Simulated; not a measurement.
Relaxed sheet of LuTeCl:

```
CELL_PARAMETERS angstrom
4.08025 0.00000 0.00000
-2.04012 3.53360 0.00000
0.00000 0.00000 32.00000
ATOMIC_POSITIONS crystal
Lu 0.00000 0.00000 0.49837
Te 0.33333 0.66667 0.55129
Cl 0.66667 0.33333 0.45034
```

These are results of DFT PBE+D3(BJ), scalar-relativistic, plane waves, PAW, not measurements. Cutoff 420 eV; k points 9×9×1 on the computed 3-atom cell (Γ-centred); Gaussian smearing, width 0.02 eV; no spin polarisation. The sheet is isolated along c (Coulomb cut-off).

Atoms relax at each strain; gaps are the least on the k mesh and, where one was run, the band path; stress is positive in compression. Unstrained, the thickness is 3.231 Å; its gap was read on the k mesh alone and doesn't compare with the rows, so it is left out.

Problem. How does it respond to biaxial strain?

Solution. 
| strain (%) | ΔE (meV/cell) | σxx (N/m) | σyy (N/m) | gap | thickness (Å) |
| --- | --- | --- | --- | --- | --- |
| -4 | 71.5 | 2.18 | 2.18 | 1.04 eV | 3.367 |
| -2 | 16.9 | 0.99 | 0.99 | 1.34 eV | 3.300 |
| +2 | 16.2 | -0.85 | -0.85 | 1.86 eV | 3.160 |
| +4 | 61.5 | -1.56 | -1.56 | 2.08 eV | 3.087 |
| +7 | 176.6 | -2.43 | -2.43 | 2.36 eV | 2.975 |

Spin-orbit coupling is left out, which matters for the bands of heavy elements. The sheet is a generated trial structure of the 1T type, which may not exist.

The stresses at ±2 % give slopes of 46 (xx) and 46 N/m (yy), which are C11 + C12 and C22 + C12 of the sheet. The energy agrees: (ΔE₊ + ΔE₋)/(ε²·A) with A = 14.42 Å² is 92 N/m, against their sum of 92 N/m.

Wall-clock times with 3 atoms in the input, where recorded: PBE+D3(BJ) cell relaxation, 37 s; PBE+D3(BJ) relaxation (5 runs), 45 to 69 s each. They ran on 2 threads of Arm Neoverse V2. Launch command: `dft run input.yaml --threads 2 --pin off --max-ram 5632MiB --backend cpu --events-out ev --progress --plain --runs-dir out`. The times give a sense of scale, and aren't a controlled comparison. The hosts were shared, so the times are rough. The program was a development build.
